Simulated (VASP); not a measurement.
A run of VASP 6.6.1 is set up as follows.

File INCAR:

```
ALGO = Normal
EDIFF = 1E-6
ENCUT = 520
GGA = PE
ISIF = 2
ISMEAR = 1
KPAR = 4
LASPH = T
LCHARG = F
LREAL = F
LWAVE = F
NBANDS = 38
NELM = 80
PREC = Accurate
SIGMA = 0.1
```

The input KPOINTS:

```
k-points
0
Gamma
  28 28 7
```

File POSCAR:

```
Re                                      
1.0
    2.7757631600      0.0000000000      0.0000000000
   -1.3878815800      2.4038813900      0.0000000000
    0.0000000000      0.0000000000     17.9016609400
  Re            
     8
Direct
     0.0000000000000000    0.0000000000000000    0.0000000000000000
     0.3333330000000032    0.6666669999999968    0.1250000000000000
     0.0000000000000000    0.0000000000000000    0.2500000000000000
     0.3333330000000032    0.6666669999999968    0.3750000000000000
     0.6666669999999968    0.3333330000000032    0.5000000000000000
     0.3333330000000032    0.6666669999999968    0.6250000000000000
     0.6666669999999968    0.3333330000000032    0.7500000000000000
     0.3333330000000032    0.6666669999999968    0.8750000000000000
```

Potentials or basis: VASP PAW PBE potentials, release 64 (Re).

Command:

```bash
$ cat potpaw_PBE.64/Re/POTCAR > POTCAR
$ mpirun -np 4 vasp_std > vasp.out
```

Question: What does it give for the band gap on the k mesh?

Answer: None (metal or under the smearing width).

Question: Estimate the pressure.

Answer: -0.1 GPa.

Forces in eV/Å, atoms in the order of the input:
```
Re   0.000  0.000  0.003
Re   0.000  0.000  0.000
Re   0.000  0.000 -0.003
Re   0.000  0.000  0.000
Re   0.000  0.000  0.003
Re   0.000  0.000  0.000
Re   0.000  0.000 -0.003
Re   0.000  0.000  0.000
```

The run has no spin-orbit coupling, so splittings on Re are missing.

Timing: the PBE single point behind this (8 atoms in its input) took 7.7 min (wall time) on 4 MPI ranks of Intel Xeon Platinum 8488C (Sapphire Rapids). The host was shared with other jobs, which can slow a run.
